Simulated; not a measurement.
Level of theory: DFT, PBEsol, scalar-relativistic, collinear spin; plane waves to 420 eV with PAW datasets, 12×12×12 k-mesh, Gaussian smearing of 0.05 eV; PAW files: the program's generated set soft_2.

A compound YbXO2 has these computed properties.

| Quantity | Value |
| --- | --- |
| Space group | R-3m (No. 166) |
| Conventional cell | a = 3.352 Å, b = 3.352 Å, c = 18.125 Å, α = 90.00°, β = 90.00°, γ = 120.00° |
| Volume | 14.70 Å³/atom |
| Band gap | zero (metallic) |
| Density of states at the Fermi level | 1.5 states/(eV·atom) |
| Magnetic state | ferromagnetic (the only order tried) |
| Site spin moments | X 0.18; Yb 0.64; O 0.10 μB |
| Spin moment of the cell | 1.11 μB |
| f electrons (orthogonalised atomic orbitals) | Yb 13.36 |
| Formation energy from the elements (0 K, uncorrected) | -1.79 eV/atom |

Sites: X on 3a, Yb on 3b, O on 6c.

Problem. Which element is X?
A. Hg
B. Os
C. Ir
D. Pt

Solution. D. X is Pt, so the compound is YbPtO2.

This is a trial structure made by placing the elements on a prototype's sites, so it needn't be the stable form.

Semilocal functionals without a Hubbard U often give a metal, as here, for f-electron compounds that are insulators. For elements this heavy, spin–orbit coupling would shift levels and gaps; it isn't included here. The run wasn't fully tested for a lower electronic state. Site moments are of spin, integrated over atomic spheres. Only parallel moments were tried, so the real magnetic order may be another.

Cost: the run behind this (4 atoms in its input, 2 SCF iterations) needed 52 s of wall time on 4 threads (processor not recorded). The program was a development build.
